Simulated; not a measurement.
## TiAs: relaxation of cell and atoms with LDA+U

TiAs:

```xyz
2
Lattice="3.5863 0.0000 0.0000 0.0000 3.5863 0.0000 0.0000 0.0000 2.8093" Properties=species:S:1:pos:R:3 pbc="T T T"
Ti    0.0000    0.0000    0.0000
As    1.7932    1.7932    0.0000
```

The cell was built by a generator and needn't be a form met in nature.

```json
{
 "Program": "unnamed code",
 "Task": "relaxation of cell and atoms",
 "Functional": "LDA",
 "Potentials or basis": "built-in PAW",
 "Cutoff": "420 eV (not typed: the program's choice for these potentials)",
 "k mesh": "8 × 8 × 9",
 "Occupations": "fermi-dirac, width 0.05 eV",
 "Spin": "no spin polarisation",
 "Hubbard terms": "Ti d U = 2 eV",
 "Hubbard projectors": "ortho-atomic (the default)",
 "Double counting": "fll (the default)"
}
```

* Relaxed volume: 18.13 Å³/atom
* Relaxed cell: a = 3.569 Å, b = 3.569 Å, c = 2.847 Å, α = 90.00°, β = 90.00°, γ = 90.00°
* Space group after relaxing (to 0.05 Å): P4/mmm (No. 123)
* Energy gained by relaxing: 3.0 meV/atom
* Ionic steps: 5
* Pressure after relaxing: 0.0 GPa
* Band gap on the k mesh: none (metal or under the smearing width)

The path:
```
step  energy change (eV)  largest force (eV/Å)  volume (Å³)
   1              0.0000                0.0000        36.13
   2             -0.0047                0.0000        36.50
   3             -0.0058                0.0000        36.28
   4             -0.0058                0.0000        36.26
   5             -0.0059                0.0000        36.26
```

Final structure:
```yaml
crystal:
  lattice:
    - [3.56910, 0.00000, 0.00000]
    - [0.00000, 3.56910, 0.00000]
    - [0.00000, 0.00000, 2.84687]
  atoms:
    - { symbol: Ti, position: [0.00000, 0.00000, 0.00000] }
    - { symbol: As, position: [0.50000, 0.50000, 0.00000] }
```

Levels at points of the mesh, in eV from the Fermi level:
| k point | band 9 | band 10 | band 11 | band 12 | band 13 | band 14 | band 15 | band 16 | band 17 | band 18 |
| --- | --- | --- | --- | --- | --- | --- | --- | --- | --- | --- |
| (0.00, 0.00, 0.00) | -33.25 | -13.49 | -1.90 | -1.56 | -1.43 | -1.43 | 0.11 | 2.13 | 2.13 | 3.27 |
| (0.00, -0.50, 0.00) | -33.25 | -12.26 | -6.63 | -3.51 | -1.55 | 1.09 | 1.36 | 2.18 | 4.16 | 5.19 |
| (-0.50, -0.50, 0.00) | -33.25 | -12.05 | -4.83 | -4.83 | -1.66 | 1.65 | 1.69 | 1.79 | 1.79 | 1.91 |

Eigenvalues of the final occupation matrices:
```
  site  spin  trace               eigenvalues
site 1     1   1.48  0.20 0.21 0.21 0.36 0.50
```

Wall time 18 s on 2 threads of Intel(R) Xeon(R) Platinum 8259CL CPU @ 2.50GHz (Skylake/Cascade Lake), with other jobs on the host, peak memory 0.45 GiB.

Caveat: the plane-wave basis is chosen anew once the cell has moved, so the energies of steps on either side of that aren't comparable; U without spin polarisation on a metal has little footing; the PAW data sets come from PBE, with cores solved anew for the run's functional, which leaves a small shift of forces and pressure; the U is typed as a test and isn't derived for this compound.
